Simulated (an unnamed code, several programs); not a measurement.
BeCdO2 as one 4-atom ordering (R3m) on the zincblende lattice, relaxed with PBE in the unnamed code (plane waves, PAW): it is trigonal, R3m (No. 160); conventional cell a = 3.086 Å, c = 16.444 Å, 11.30 Å³ an atom. Be is surrounded by 4 O at 1.56–1.86 Å; Cd is surrounded by 4 O at 2.16 Å; O is surrounded by 3 Be at 1.86 Å and 1 Cd at 2.16 Å; O is surrounded by 1 Be at 1.56 Å and 3 Cd at 2.16 Å. The cell was then scaled with its shape and fractional coordinates held, which makes it stiffer than a relaxed compression. Values at 0 K without nuclear motion; spin polarisation is off, and the phase may be a hypothetical one.

```tsv
V (Å³/atom)	E (meV/atom)
10.626	19.74
10.965	4.68
11.305	0.00
11.983	15.92
```

**Question.** Pass a cubic E = c₀ + c₁u + c₂u² + c₃u³, with u = V − 11.220 Å³, through these points.

**Answer.** c₀ = 0.27, c₁ = -6.589, c₂ = 40.331, c₃ = -6.3138 (meV and Å³).

**Question.** Where is the minimum, and what bulk modulus follows?

**Answer.** dE/du = 0 at u = +0.083, so V₀ = 11.30 Å³. B = V₀ d²E/dV² = 11.30 × (2c₂ + 6c₃u) = 11.30 × 77.506 = 876 meV/Å³, and 1 meV/Å³ is 0.16022 GPa: 140 GPa. A third-order Birch-Murnaghan fit to all five points gives 11.30 Å³ and 139 GPa.

**Question.** Predict the energy and the pressure at the withheld volume, 11.644 Å³.

**Answer.** With u = +0.424: E ≈ 4.25 meV and P = −dE/dV ≈ -3.88 GPa. The run gives 4.19 meV and, from its stress, -3.86 GPa.

Timing: 5 of the runs behind this (PBE single point; inputs of 4 atoms) took 5.3 to 5.7 s of wall time each (median 5.6 s), on 2 threads of Arm Neoverse N1. Launch command: `dft run input.yaml --threads 2 --pin off --max-ram 2764MiB --backend cpu --events-out ev --progress --plain --runs-dir out`. The hosts were shared, so the times are rough. The unnamed code was a development build.
